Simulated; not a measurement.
**Property card of a BN sheet**

It was reached by relaxing an invented guess, and it needn't be the stable form of this composition.

The calculation used an electronic-structure code, DFT PBE+D3(BJ), scalar-relativistic, plane waves, PAW. Plane waves to 420 eV, a k mesh through Γ of 12×12×1 on the computed 4-atom cell and Gaussian smearing (0.02 eV); no spin polarisation.

Only a and b repeat, and vacuum parts the sheet from its images along c.

```yaml
crystal:
  periodic: [true, true, false]
  lattice:
    - [2.50779, 0.00000, 0.00000]
    - [-1.25390, 2.17181, 0.00000]
    - [0.00000, 0.00000, 31.39454]
  atoms:
    - { symbol: B, position: [0.00000, 0.00000, 0.23325] }
    - { symbol: B, position: [0.66667, 0.33333, 0.34010] }
    - { symbol: N, position: [0.66667, 0.33333, 0.23320] }
    - { symbol: N, position: [0.00000, 0.00000, 0.34015] }
```

The zero of energy is the elements' standard structures at the same level (N₂ as a molecule); no fitted shifts are applied.

For BN, the layer group is p-3m1 (No. 72). The in-plane cell is a = 2.508 Å, b = 2.508 Å, γ = 120.0° and the area per atom is 1.36 Å². The thickness between the outermost nuclei is 3.36 Å, the energy over the elements is −1.244 eV/atom and the band gap over mesh and path is 4.48 eV. The löwdin character of the top 1 eV of the valence band is N 2p 89 %, B 2p 10 %, the löwdin character of the lowest 1 eV of the conduction band is B 2p 76 %, N 2p 9 %, unprojected 12 % and the bader charges (e) is B1 2.22, B2 2.22, N3 -2.22, N4 -2.22.

Levels along Γ–M–K–Γ, in eV from a zero inside the gap, sorted by energy at each point. Points in fractions of the primitive reciprocal vectors: Γ (0.000 0.000 0.000), M (0.500 0.000 0.000), K (0.333 0.333 0.000).
```tsv
point	k (1/Å, with 2π)	band 5	band 6	band 7	band 8	band 9	band 10	band 11
Γ	0.000	-3.58	-3.58	-3.56	-3.56	2.57	3.05	3.95
-	0.207	-3.99	-3.98	-3.77	-3.75	2.74	3.21	4.11
-	0.413	-5.08	-5.07	-4.26	-4.24	3.23	3.68	4.60
-	0.620	-6.50	-5.82	-4.88	-4.86	4.01	4.42	5.39
-	0.827	-5.89	-5.48	-5.46	-5.01	5.05	5.17	5.71
-	1.033	-5.96	-5.93	-4.87	-4.09	4.17	4.61	6.25
-	1.240	-6.27	-6.24	-3.88	-3.26	2.84	3.44	7.16
M	1.446	-6.37	-6.34	-3.39	-2.90	2.25	2.91	7.40
-	1.566	-6.50	-6.47	-3.35	-2.88	2.27	2.91	7.58
-	1.685	-6.88	-6.84	-3.25	-2.79	2.31	2.90	8.08
-	1.804	-7.41	-7.38	-3.09	-2.66	2.37	2.88	8.79
-	1.924	-8.04	-8.00	-2.88	-2.50	2.41	2.82	9.57
-	2.043	-8.65	-8.62	-2.64	-2.35	2.44	2.71	9.74
-	2.162	-9.16	-9.15	-2.41	-2.24	2.44	2.58	9.35
K	2.282	-9.39	-9.39	-2.25	-2.25	2.47	2.47	9.22
-	2.520	-8.82	-8.80	-2.83	-2.43	2.68	2.90	9.62
-	2.759	-7.85	-7.82	-3.98	-3.30	3.68	3.94	7.73
-	2.998	-6.73	-6.71	-5.25	-4.42	5.04	5.25	5.95
-	3.236	-6.37	-5.59	-5.57	-5.45	4.50	4.84	5.85
-	3.475	-5.41	-5.40	-4.56	-4.54	3.45	3.88	4.82
-	3.713	-4.11	-4.10	-3.84	-3.82	2.80	3.26	4.17
Γ	3.952	-3.58	-3.58	-3.56	-3.56	2.57	3.05	3.95
```

The last run used a 12×12×1 mesh for its 4-atom cell and Gaussian smearing of 0.02 eV. Kohn–Sham gaps at this level usually fall short of measured ones.

Time and hardware: one of the runs behind this, the PBE+D3(BJ) single point (4 atoms in its input), needed 80 s on one thread of Intel Xeon at 2.7 GHz, with a peak memory of 0.42 GiB. The command was `dft run input.yaml --threads 1 --pin off --max-ram 2560MiB --backend cpu --events-out ev --progress --plain --runs-dir out`. The host was shared, and the program was a development build.
